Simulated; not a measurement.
**RbSi, settings compared**

Run with:

```bash
dft run input.yaml --threads 1 --pin off --max-ram 2560MiB --backend cpu --events-out ev --progress --plain --runs-dir out
```

The input file (plane waves):

```yaml
crystal:
  lattice:
    - [9.054304, 0.0, 0.0]
    - [0.0, 4.454002, 0.0]
    - [0.0, 0.0, 6.578478]
  atoms:
    - { symbol: Si, position: [0.038, 0.25, 0.627] }
    - { symbol: Si, position: [0.462, 0.75, 0.127] }
    - { symbol: Si, position: [0.538, 0.25, 0.873] }
    - { symbol: Si, position: [0.962, 0.75, 0.373] }
    - { symbol: Rb, position: [0.1791, 0.25, 0.1169] }
    - { symbol: Rb, position: [0.3209, 0.75, 0.6169] }
    - { symbol: Rb, position: [0.6791, 0.25, 0.3831] }
    - { symbol: Rb, position: [0.8209, 0.75, 0.8831] }
  symmetry: { tolerance: 0.0003 }
kpoints:
  mp_grid: { grid: [2, 4, 3], shift: [0, 0, 0] }
magnetization:
  spin_polarized: false
scf:
  occupations: { method: methfessel_paxton, width: 0.0627 }
hamiltonian:
  pseudopotentials: { kind: paw }
  xc: pbe
basis:
  ecutwfc: 420
output:
  forces: true
  stress: true
  eigenvalues: true
```

Origin of the cell: a known structure type with other elements, at an estimated volume, so it need not be a known compound.

Output of this run (shortened):

```
Pseudopotentials: kind: paw
Pseudopotential: Si, paw, valence charge 4, recommended cutoff 420 eV (normal), Si.paw
Pseudopotential: Rb, paw, valence charge 9, recommended cutoff 420 eV (normal), Rb.paw
Functional definition: PBE
  exchange = pbe_x(kappa = kappa, mu = beta*pi^2/3)
  correlation = pbe_c(beta = beta)
Crystal: 8 atoms, lattice volume = 265.296 Å³
Basis set: ecut = 420 eV, 5177 PW (Γ), exchange–correlation on 128×60×90 points (8 copies of the dense FFT grid, shifted against one another)
Bands: 34, of which v1, the nominal top of the filled ones, is band 26 counted from 1 (25 counted from 0)
Symmetry: 8 space group operations
Space group: Pnma (ITA 62), of the structure as read, at distance tolerance 1.9e-3 Å
k-points: 12 of 24
[… 4 lines left out …]
Initial density: superposition of atomic densities (neutral atoms: chi_scale 0, normalization atom), corrected by the library's trained network
Functional: x = pbe(κ = 0.804, μ = 0.219515), c = pbe(β = 0.066725)
SCF iter   1: F=—  HF=-15608.942030 eV  Δρ=2.30e-3  dr2=3.31e-2  defer=3
SCF iter   2: F=—  HF=-15608.937098 eV  S|Δr|=    0.00e0  Δρ=1.22e-3  dr2=8.87e-3  defer=4
SCF iter   3: F=—  HF=-15608.935471 eV  S|Δr|=    0.00e0  Δρ=1.75e-4  dr2=1.37e-4  defer=2
SCF iter   4: F=—  HF=-15608.935566 eV  S|Δr|=    0.00e0  Δρ=4.82e-5  dr2=6.47e-6  defer=2
SCF iter   5: F=—  HF=-15608.935542 eV  S|Δr|=    0.00e0  Δρ=1.09e-5  dr2=5.13e-7  defer=2
SCF iter   6: F=-15608.935543 eV  HF=-15608.935543 eV  S|Δr|=    0.00e0  Δρ=3.17e-6  dr2=3.09e-8
SCF 1 converged in 6 iterations: F = -15608.935543 eV  dr2 = 3.09e-8
SCF converged after 6 iterations
Stability not checked: this state was not tested for a lower state beside it, because cold or Methfessel-Paxton smearing, or corrected tetrahedra, fill the levels in a way that the test cannot read (fill_not_monotonic; […]
Free energy (F): -15608.935543 eV
Harris-Foulkes:  -15608.935543 eV  (|F-HF|=3.86e-8)
Internal energy: -15608.935453 eV  (E = F + TS)
E sigma→0 (E₀):  -15608.935520 eV
Entropy (-TS):   -0.000090 eV (-0.011 meV/atom)
Fermi energy:    4.773219 eV
--- Per-component energies (eV) ---
  E_band       = -294.805529
  E_kinetic    = 922.717882
  E_local      = -2279.308844  (includes V_loc(G=0)·N_el)
  E_nonlocal   = 797.296281
  E_hartree    = 574.305018
  E_xc         = -739.045762
  E_vxc        = -728.962094  (∫ρ·V_xc dr)
  E_paw        = -12520.442768  (= ΣΔE_a)
  E_vpaw       = -155.157397  (= ΣTr[D̂ρ^β])
  E_aug_tail   = 0.000026  (compensation charges beyond the density's cutoff)
  E_ewald      = -2364.457287
  E_smearing   = -0.000090  (= −TS)
  Σ components = -15608.935543   (vs F -15608.935543, Δ=0.00e0)
--- Forces (eV/Å), atoms counted from 1 ---
  atom   1  Si    -0.910896     0.000000    -1.994256
[… 2 lines left out …]
  atom   4  Si     0.910896     0.000000     1.994256
  atom   5  Rb    -0.043543     0.000000    -0.011119
  atom   6  Rb     0.043543     0.000000    -0.011119
  atom   7  Rb    -0.043543     0.000000     0.011119
  atom   8  Rb     0.043543     0.000000     0.011119
  max |Σ_I F_I| component: 1.18e-16 eV/Å
--- Stress (GPa, compression-positive) ---
        4.044898       0.000000       0.000000
        0.000000      -2.810839       0.000000
        0.000000       0.000000       0.979721
  P = ⅓ Tr σ = 0.7379 GPa (7.379 kbar)
```

The same input was run again with these changes:

1. `accuracy` default → medium; `kpoints.mp_grid.grid` [2, 4, 3] → [3, 6, 4]
2. `basis.ecutwfc` 420 → "400 eV"
3. `basis.ecutrho_ratio` default → 9; `scf.occupations.method` methfessel_paxton → gaussian; `scf.occupations.width` 0.0627 → 0.005
4. `hamiltonian.hubbard` default → { sites: [{ species: Rb, l: f, u_eff: 4.0 }] }; `scf.max_iter` default → 60

```tsv
run	end	SCF iterations	P (GPa)	max force component (eV/Å)	gap on mesh (eV)	moment (μB)	ΔE(σ→0) (meV/atom)
base	converged	6	0.74	1.994	none	–	0
1	converged	7	0.75	2.010	–	–	-11.06
2	converged	6	0.74	1.994	none	–	0.16
3	converged	6	0.74	1.996	none	–	0.30
4	input refused	0	–	–	–	–	–
```

Energies are compared only where functional, datasets, charge and starting cell are the same.

Caveats of the base run: the k mesh is coarse if the cell is a metal.

Run 2: the cutoff lies below the datasets' advice.

The base run took 5.6 s on 1 thread of Arm Neoverse V1, with other jobs on the host, peak memory 0.44 GiB, from the program's own first density.
